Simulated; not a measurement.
Computed with an electronic-structure code (plane waves, PAW, 420 eV cutoff): PBE, scalar-relativistic, no spin polarisation, 14×14×14 k-mesh, Gaussian smearing of 0.05 eV. The datasets are the program's generated set soft_2.

The calculation on XSi2, where X is one element, gave:

| Quantity | Value |
| --- | --- |
| Space group | I4/mmm (No. 139) |
| Conventional cell | a = 3.359 Å, b = 3.359 Å, c = 10.046 Å, α = 90.00°, β = 90.00°, γ = 90.00° |
| Volume | 18.89 Å³/atom |
| Band gap | zero (metallic) |
| Density of states at the Fermi level | 0.70 states/(eV·atom) |
| Bader charges | X 1.20; Si -0.60 e |
| f electrons (orthogonalised atomic orbitals) | X 13.74 |
| Formation energy from the elements (0 K, uncorrected) | -0.24 eV/atom |
| Bulk modulus (Birch–Murnaghan) | 69 GPa |
| Pressure derivative B0′ | 4.2 |

Sites: X on 2a, Si on 4e.

Q: Which element is X?
A. Lu
B. Hf
C. Yb
D. Er

A: C. X is Yb, so the compound is YbSi2.

The structure was built from a prototype; whether the compound forms in it isn't claimed.

Without a U the 4f levels of Yb lie too near the Fermi level, so their share of the states there, and what hangs on it, is overstated. These numbers lack spin–orbit coupling. Spin polarisation wasn't allowed in this run, so with an open shell this may not be the ground state.

Wall time of the runs with 3 atoms in the input, where recorded: PBE fixed-volume relaxation (7 runs), 27 to 39 s each; PBE single point, 54 s. They ran on 2 threads of Arm Neoverse V2. The times give a sense of scale, and aren't a controlled comparison. The hosts were shared, so the times are rough. The program was a development build.
